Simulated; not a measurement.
A crystal relaxed with r2SCAN+rVV10 in a PAW code has space group R-3m:H (No. 166) and a = 3.982 Å, c = 18.851 Å.

| atom | site | x | y | z |
| --- | --- | --- | --- | --- |
| Xx | 3a | 0.0000 | 0.0000 | 0.0000 |
| Br | 6c | 0.3333 | 0.6667 | 0.9169 |

With r2SCAN the valence top lies at Γ–S₀ (0.51 of the way from Γ) and the conduction bottom at Γ, 3.44 eV higher; the smallest vertical gap, at Γ, is 3.63 eV. HSE06 gives an indirect gap of 4.01 eV, from Γ–S₀ (0.51 of the way from Γ) to Γ; the least direct gap is 4.20 eV at Γ. PBE gives an indirect gap of 2.81 eV, from Γ–S₀ (0.50 of the way from Γ) to Γ; the least direct gap is 2.99 eV at Γ. Meshes: r2SCAN 8×8×8, HSE06 6×6×6, PBE 8×8×8.

Task: Which element is Xx?
A. Mg
B. Cd
C. Hg
D. Zn

Result: B. Xx is Cd: CdBr2, CdCl2 type. Around Cd lie 6 Br at 2.78 Å; around Br lie 3 Cd at 2.78 Å.

No spin polarisation and no zero-point or thermal motion.

Spin-orbit coupling is left out.

Where an edge lies off the special points, it is a point of the mesh or the k point where a search put PBE's edge or least direct gap, reused for the other functionals, whose own edges may lie a little apart; PBE's own value is read along its path and can be a few hundredths of an eV high.

Cost: 7 timed runs behind this (inputs of 3 atoms) needed 8.8 s to 13 min of wall time each (median 48 s), on 2 threads of Intel Xeon at 2.5 GHz (Skylake/Cascade Lake). Among them: PBE band structure, 12 s; HSE06 single point, 13 min. The times give a sense of scale, and aren't a controlled comparison. The hosts were shared with other jobs. The program was a development build.
